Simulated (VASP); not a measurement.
# BeTe: single point with PBE

BeTe:

```
Be Te
1.0
     1.78700   -4.79745    0.00000
     1.78700    4.79745    0.00000
     0.00000    0.00000    3.56915
Be Te
1 1
Direct
  0.49162 0.49064 0.50458
  0.00698 0.00046 0.99636
```

The cell was built by a generator and needn't be a form met in nature.

The cell isn't the ideal one: atoms moved at random, drawn with an rms of 0.05 Å.

```yaml
Program: VASP 6.6.1
Task: single point
Functional: PBE
Potentials_or_basis: VASP PAW PBE potentials, release 64 (Be, Te)
Cutoff: 520 eV
k_mesh: 8 × 8 × 8
Occupations: fermi-dirac, width 0.05 eV
Spin: no spin polarisation
Further_INCAR_settings: ALGO = Normal; EDIFF = 1e-07; NBANDS = 11
```

| Item | Value |
| --- | --- |
| Pressure | 0.1 GPa |
| Largest force | 0.115 eV/Å |
| Band gap on the k mesh | none (metal or under the smearing width) |

Forces on the atoms (eV/Å):
```
Be   0.095 -0.010 -0.063
Te  -0.095  0.010  0.063
```

Stress tensor (GPa, compression positive):
```
 0.18  0.01 -0.14
 0.01  0.00  0.00
-0.14  0.00  0.25
```

Levels at points of the mesh, in eV from the Fermi level:
```tsv
k point	band 2	band 3	band 4	band 5	band 6	band 7
(0.00, 0.00, 0.00)	-2.39	-1.26	-1.23	2.15	3.64	5.15
(0.50, 0.00, 0.00)	-5.96	-1.20	0.95	1.50	3.23	4.36
(0.00, 0.50, 0.00)	-5.96	-1.20	0.95	1.51	3.23	4.36
(0.50, 0.50, 0.00)	-3.40	-1.28	-1.21	2.48	5.15	5.76
(0.00, 0.00, 0.50)	-6.02	-0.73	0.97	2.24	3.23	4.39
(0.50, 0.00, 0.50)	-4.87	-4.85	-0.99	-0.07	3.21	5.62
(0.00, 0.50, 0.50)	-4.87	-4.85	-0.99	-0.07	3.21	5.62
(0.50, 0.50, 0.50)	-5.90	-1.58	0.92	1.01	3.18	4.31
```

Run time: 2.2 min on 1 thread of AMD EPYC 9R45 96-Core Processor (Zen 5), with other jobs on the host, peak memory 0.31 GiB.

Spin-orbit coupling is left out, which matters for the levels of Te.
